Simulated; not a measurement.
## MgZnO2: balancing the decomposition

The calculation used DFT PBE, scalar-relativistic, plane waves, PAW. All cells share a 420 eV cutoff and Γ-centred k meshes spaced at most about 0.3 Å⁻¹ (about 0.25 or finer for metals, 2π included). No spin polarisation.

The zero of energy is the elements' standard structures at the same level (O₂ as a molecule); no fitted shifts are applied.

All energies are static (0 K, no zero-point motion).

A trial structure of MgZnO2 (reached from: perovskite family, infinite layers; relaxed: space group P4/mmm (No. 123), a = 3.894 Å, c = 2.920 Å) has a formation energy of -1.513 eV/atom. At its composition the lowest mixture among the elements and 14 reference phases computed alike (known compounds that weren't computed, and may change it: Mg21Zn25, Mg4Zn7) consists of these:

| phase | source | ΔE_f (eV/atom) |
| --- | --- | --- |
| MgO (Fm-3m) | Materials Project | -2.685 |
| ZnO (P6_3mc) | COD | -1.424 |

**Question.** Write the balanced decomposition and find its energy per atom, per formula unit and per mole of formula units.

**Answer.** Balancing Mg, Zn and O gives MgZnO2 → MgO + ZnO. The left side holds 4 atoms, and the products take 2/4 (MgO) and 2/4 (ZnO) of them. The mixture therefore lies at 2/4 × (-2.685) + 2/4 × (-1.424) = -2.055 eV/atom. The reaction energy is -2.055 − (-1.513) = -0.542 eV/atom. Times 4 atoms that is -2.168 eV per MgZnO2, and times 96.485 it is -209 kJ per mole of MgZnO2. Decomposition is downhill, so the trial structure is unstable against this mixture.
